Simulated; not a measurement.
Ca2Nb2O7: Coordination and O-17 quadrupole coupling

Cell: an entry of the Crystallography Open Database (COD), ions relaxed with PBE at fixed cell.

Space group Fd-3m:1 (No. 227); a = 10.3400 Å.

```csv
site,Wyckoff,site symmetry,x,y,z
Ca,16c,.-3m,0.6250,0.6250,0.1250
Nb,16d,.-3m,0.1250,0.1250,0.6250
O9,8a,-43m,0.5000,0.5000,0.0000
O11,48f,2.mm,0.1949,0.5000,0.0000
```

One atom of each set is listed; the run and its k-mesh use a cell of 22 atoms with edges of 7.31, 7.31, 7.31 Å.

Method: Kohn–Sham DFT, r2SCAN, plane waves and PAW, scalar-relativistic, 500 eV cutoff, Γ-centred 4×4×4 k-points, Fermi–Dirac smearing 0.02 eV.

Q(O-17) = -25.58 mb.

(1) Rank these O sites by |C_Q|, smallest first.
A. O11: 2 Nb at 1.97 Å, angle 137°; also 2 Ca at 2.61 Å
B. O9: 4 Ca at 2.24 Å

Answers

(1) B (0 MHz, η = –), A (0.244 MHz, η = 0.22).

O9 sits on a cubic site, where every gradient vanishes. At O11 V_zz stands upright on the plane of its two bonds (within 1°).

Without spin–orbit coupling (the program notes it for Nb) the gradients can shift by some per cent, and by up to a factor of two, as the program warns.

Cost: the run behind this (22 atoms in its input) took 56 s of wall time on one thread of Arm Neoverse V2. The command was `dft run input.yaml --threads 1 --pin off --max-ram 2560MiB --backend cpu --events-out ev --progress --plain --runs-dir out`. The host was shared, and the program was a development build.
